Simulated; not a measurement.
LaN built on the rocksalt prototype, relaxed with r2SCAN in a plane-wave code. The symmetry is Fm-3m (No. 225, cubic); a = 5.306 Å in the conventional setting, 18.67 Å³ an atom. Around La lie 6 N at 2.65 Å; around N lie 6 La at 2.65 Å.

The axes x, y and z are those of this cell:
```
La N
1.0
     0.00000    2.65276    2.65276
     2.65276    0.00000    2.65276
     2.65276    2.65276    0.00000
La N
1 1
Cartesian
  0.0000 0.0000 0.0000
  2.6528 2.6528 2.6528
```

Unstrained: The HSE06 gap is direct at X: 0.787 eV. Meshes: HSE06 6×6×6. Strains are changes of length per length. After each strain the atoms were relaxed again with r2SCAN within the symmetry that the strain leaves, so tilts or polar shifts that break it weren't tested; points keep the names that they have in the unstrained zone. Spin-unpolarised throughout; all numbers are computed.

(1) For epitaxial +4.0 % in the plane normal to [111], how far does the free direction move, and what happens to the gap?

(2) Estimate what isotropic -4.0 % on every length does to the gap.

(3) Estimate what epitaxial +0.5 % in the xy plane, free normal strain -0.40 % does to the gap.

(4) Estimate what uniaxial +5.0 % along x, other directions held does to the gap.

(5) Estimate what uniaxial +2.0 % along [111], other directions held does to the gap.

(6) Order the strained cells by their HSE06 gap, smallest first.
A. epitaxial +4.0 % in the plane normal to [111]
B. epitaxial +0.5 % in the xy plane
C. uniaxial +2.0 % along [111], other directions held
D. isotropic -4.0 % on every length
E. uniaxial +5.0 % along x, other directions held

## Answers

(1) The normal strain at zero normal stress is -2.88 %, 0.72 of the in-plane strain with the sign turned. HSE06: the gap goes from 0.787 to 0.854 eV (+0.067 eV).

(2) HSE06: gap 0.79 before, none (overlap 0.01) after (eV); it has closed.

(3) HSE06: the gap goes from 0.787 to 0.753 eV (-0.034 eV).

(4) HSE06: the gap goes from 0.787 to 0.795 eV (+0.008 eV).

(5) HSE06: the gap goes from 0.787 to 0.861 eV (+0.074 eV).

(6) D (-0.01 eV), B (0.75 eV), E (0.79 eV), A (0.85 eV), C (0.86 eV).

Spin-orbit coupling is left out.

The meshes of the hybrids are coarse, so their gaps aren't converged to the digits shown.

Run times: 6 timed runs behind this (HSE06 single point; inputs of 2 atoms) needed 54 to 88 s of wall time each (median 66 s), on 2 threads (processor not recorded). The program was a development build.
